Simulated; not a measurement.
YbSn (CuAu-type structure)

**The experiment.** The Crystallography Open Database holds a cell as deposited of tetragonal YbSn (space group P4/mmm), temperature not stated (1976): a, c = 3.507, 4.400 Å, 27.06 Å³/atom.

Computed with an electronic-structure code (plane waves, PAW, 420 eV cutoff): PBE, scalar-relativistic, no spin polarisation, Γ-centred 10×10×8 mesh, 0.05 eV Gaussian smearing; PAW files: the program's generated set soft_2.

```yaml
crystal:
  lattice:
    - [3.49033, 0.00000, 0.00000]
    - [0.00000, 3.49033, 0.00000]
    - [0.00000, 0.00000, 4.42691]
  atoms:
    - { symbol: Yb, position: [0.00000, 0.00000, 0.00000] }
    - { symbol: Sn, position: [0.50000, 0.50000, 0.50000] }
```

The start was a prototype's sites filled with these elements; the Crystallography Open Database holds the compound in this structure.

The cell above was scaled in volume, and shape and atoms were relaxed at each volume within its symmetry. Energies are counted from the cell above.

The cell is relaxed to zero pressure at this level.

```
V (Å³/atom)  ΔE (meV/atom)  P (GPa)
      25.48           12.3      2.9
      25.89            6.3      2.0
      26.43            1.5      1.0
      26.97            0.0      0.0
      27.50            1.6     -0.9
      28.04            5.8     -1.6
      28.85           16.1     -2.4
      29.66           29.8     -3.2
```

(1) What do the points give for the equilibrium volume, the bulk modulus and its pressure derivative (third-order Birch–Murnaghan)?

Answer:

(1) V0 = 26.92 Å³/atom, B0 = 44 GPa, B0′ isn't fixed: the energies give 6.9, and a fit of the pressures differs by over 0.35.

B0·V0 = 44.4 GPa × 26.92 Å³ = 7.47 eV/atom sets the scale: near the minimum ΔE ≈ ½ B0 V0 x², with x = V/V0 − 1, and a pressure of 0.4 GPa squeezes the volume by about 1 %. At the ends of the curve: x = −5.4 % predicts 10.7 meV/atom and the run gives 12.3; x = +10.2 % predicts 38.6 meV/atom and the run gives 29.8. The curve is steeper than the parabola on the compressed side and flatter on the expanded side: the bulk modulus rises with pressure.

**Against experiment.** PBE gives 3.490, 4.427 Å and 26.97 Å³/atom, −0.4 % in volume (−0.1 % in length) from the database's cell. The axes miss by −0.5 %, +0.6 %, so errors cancel in the volume. 

Without a U the 4f levels of Yb lie too near the Fermi level, so their share of the states there, and what hangs on it, is overstated. These numbers lack spin–orbit coupling. Spin polarisation wasn't allowed in this run, so with an open shell this may not be the ground state. The run is a metal.

Wall-clock times with 2 atoms in the input, where recorded: PBE fixed-volume relaxation (7 runs), 2.5 to 8.1 s each; PBE single point, 7 s. They ran on 2 threads of AMD EPYC 9R45 (Zen 5). Launch command: `dft run input.yaml --threads 2 --pin off --max-ram 2662MiB --backend cpu --events-out ev --progress --plain --runs-dir out`. The times give a sense of scale, and aren't a controlled comparison. The hosts were shared, and the program was a development build.
